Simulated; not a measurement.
## Relaxing rhenium (dhcp)

Theory: DFT, LDA (PW92), plane waves (420 eV) with PAW, scalar-relativistic. The PAW files were generated under PBE, with cores re-solved for the functional.

k-point mesh 13×13×4, Fermi-Dirac smearing 0.1 eV, no spin polarisation. Cell and atoms relax.

Starting structure:

```
Re
1.0
     2.75052    0.00000    0.00000
    -1.37526    2.38202    0.00000
     0.00000    0.00000    8.98319
Re
4
Direct
  0.00000 0.00000 0.00000
  0.00000 0.00000 0.50000
  0.33333 0.66667 0.25000
  0.66667 0.33333 0.75000
```

Problem. The pressure at the start is -10.0 GPa. By how much does the volume change?

Solution. From 14.71 to 14.33 Å³ per atom, -2.6 %. The final cell has a = 2.739 Å, c = 8.820 Å (c/a = 3.220).

Problem. How much energy does the relaxation gain?

Solution. 15.4 meV per atom.

The run behind this (4 atoms in its input) took 14 s of wall time on 2 threads (processor not recorded). The program was a development build.
